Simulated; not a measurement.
## TaC under strain: 181Ta nuclear quadrupole resonance

Cell: a COD entry, relaxed with PBE at fixed cell and then changed (z compressed by 3 %, ions relaxed).

```yaml
crystal:
  lattice:
    - [0.00000, 2.24500, 2.17765]
    - [2.24500, 0.00000, 2.17765]
    - [2.24500, 2.24500, 0.00000]
  atoms:
    - { symbol: Ta, position: [0.00000, 0.00000, 0.00000] }
    - { symbol: C, position: [0.50000, 0.50000, 0.50000] }
```

Atoms are numbered from 1 in the order listed; like atoms form one site, named after its first atom.

All values are calculated (DFT, PBE, plane waves and PAW, scalar-relativistic, collinear spin, 420 eV cutoff, Γ-centred 18×18×18 k-points, Fermi–Dirac smearing 0.05 eV), not measured. Start moments as typed (μB): 1 on each Ta, none on the rest.

181Ta: I = 7/2, Q = 3170 mb (year-2017 value). Static lattice, zero field.

Question: The simulated lines lie at 84.6, 169.3, 253.9 MHz. What are |C_Q|, η and |V_zz| at Ta?

Answer: For I = 7/2 and η = 0 the lines are |C_Q|/14 times 1, 2 and 3; η shifts the lowest up most. Here |C_Q| = 1185 MHz, η = 0.00 and |V_zz| = 15.46 × 10²¹ V/m². The calculation gives V_zz negative; the lines don't show the sign. The site has 6 C at 2.18–2.25 Å.

An axis of threefold or higher order runs through Ta, so V_zz lies along it and η is zero.

The run finds no gap above 0.1 eV (a metal, or nearly one), so the gradients can move by 10 % or more with the k-mesh. Without spin–orbit coupling the gradients at and beside Ta can be off by some per cent, at some sites by more. With these PAW files V_zz is typically within 2 to 3 % of all-electron values, but misses above 10 % occur on Ta. At this changed cell the PBE pressure is 8 GPa. The start moments die out, and the run ends without spin.

The run behind this (2 atoms in its input) took 31 s on one thread of Intel Xeon Platinum 8259CL (Skylake/Cascade Lake), with a peak memory of 0.66 GiB. The command was `dft run input.yaml --threads 1 --pin off --max-ram 3072MiB --backend cpu --events-out ev --progress --plain --runs-dir out`. The host was shared, so the time is rough. The program was a development build.
